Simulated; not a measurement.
# A sheet of NbSeS under strain

A free-standing layer, 3 atoms in a cell of 3.377 × 3.377 Å at 120° (1H type), 3.24 Å between its outer nuclei, built from a prototype, its stability not tested in these runs. The program: PBE+D3(BJ), PAW, 420 eV, 15×15×1 mesh. It is strained by x per cent equally along both axes, atoms relaxed; y is the tensile stress along x per length. The small cell can't ripple, as a free sheet would under compression.

| x (%) | y (N/m) | vacuum level over E_F (eV) |
| --- | --- | --- |
| -4.0 | -6.21 | 5.73 |
| -2.0 | -2.90 | 5.79 |
| 0.0 | 0.00 | 5.84 |
| 2.0 | 2.50 | 5.88 |
| 4.0 | 4.62 | 5.91 |
| 7.0 | ? | ? |

Task: Fit y = c1 x + c2 x² to the other rows, give the stiffness, and predict the missing row.

Result: Least squares on the rows shown. y = 1.353 x − 0.04971 x². The stiffness C11 + C12 is 100 c1 = 135 N/m, and the parabola would peak at x = 14 %, far outside the rows, so that is no strength. At x = 7.0 the fit asked for gives 7.04 N/m. The run gave 7.14 N/m, so the fit is 0.10 N/m too low, a small miss on the scale of the series. The form still works here, 38 % of the fitted range beyond its end.

In the withheld run the vacuum level lies 5.92 eV over E_F. Spin polarisation was left out, and a magnetic state may lie lower.

Wall-clock times with 3 atoms in the input, where recorded: PBE+D3(BJ) relaxation (5 runs), 87 s to 2.2 min each; PBE+D3(BJ) cell relaxation, 1.8 min. They ran on one thread (processor not recorded). The times give a sense of scale, and aren't a controlled comparison. The program was a development build.
